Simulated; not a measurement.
Computed with DFT PBE, scalar-relativistic, plane waves, PAW. Settings: cutoff 420 eV, Γ-centred meshes spaced at most about 0.3 Å⁻¹, and about 0.25 Å⁻¹ or finer for metals (2π included), Gaussian smearing. No spin polarisation.

Temperature and zero-point effects are left out.

Compare these two cells of Ta3P4, each relaxed at this level.

A.

```
Ta P
1.0
     3.55569    0.00000    0.00000
     0.00000    3.55569    0.00000
     0.00000    0.00000    9.84856
Ta P
3 4
Cartesian
  0.0000 0.0000 7.4522
  1.7778 1.7778 4.9243
  0.0000 0.0000 2.3964
  0.0000 0.0000 4.9243
  1.7778 1.7778 2.2862
  0.0000 0.0000 0.0000
  1.7778 1.7778 7.5623
```

B.

```
Ta P
1.0
    -1.64084    1.64084    9.81306
     1.64084   -1.64084    9.81306
     1.64084    1.64084   -9.81306
Ta P
3 4
Direct
  0.00000 0.00000 0.00000
  0.30088 0.30088 0.00000
  0.69912 0.69912 0.00000
  0.85101 0.85101 0.00000
  0.14899 0.14899 0.00000
  0.56741 0.56741 0.00000
  0.43259 0.43259 0.00000
```

Problem. Which is lower in energy, and by how much?

Solution. B is lower, by 0.31 eV/atom. A has space group P4/mmm (No. 123), 17.8 Å³/atom and no gap on its mesh; B has space group I4/mmm (No. 139), 15.1 Å³/atom and no gap. Counting P atoms around Ta (those within 1.25 times the shortest such distance or 1.15 times the sum of covalent radii; a plus sign parts nearer from farther groups; a slash parts the counts of unlike sites), A has Ta 6 and B has Ta 5+1/8+2. The denser one is the lower, and pressure would at first widen the difference. In A, Ta on a site of symmetry 4mm has 6 P at 2.40–2.53 Å; around Ta on a site of symmetry 4/mmm lie 6 P at 2.51–2.64 Å; P on a site of symmetry 4/mmm is surrounded by 6 Ta at 2.51–2.53 Å; 2 more sites not described. In B, around Ta on a site of symmetry 4/mmm lie 8 P at 2.67 Å, 2 P at 2.92 Å and 4 Ta at 3.28 Å; Ta on a site of symmetry 4mm is surrounded by 5 P at 2.52–2.58 Å, 1 P at 2.98 Å, 4 Ta at 3.06 Å and 4 Ta at 3.28 Å; P on its first site is surrounded by 4 Ta at 2.52 Å, 4 P at 2.82 Å, 2 Ta at 2.92–2.98 Å and 4 P at 3.28 Å; 1 more site not described. Origin: A, invented; B, invented, then shaken at random and relaxed again. Shaken at random and relaxed again, A falls into B, 0.31 eV/atom lower, so it is a saddle point or a shallow minimum.

Spin–orbit coupling, which can matter for Ta, is left out. Cells without such a test can be saddle points.
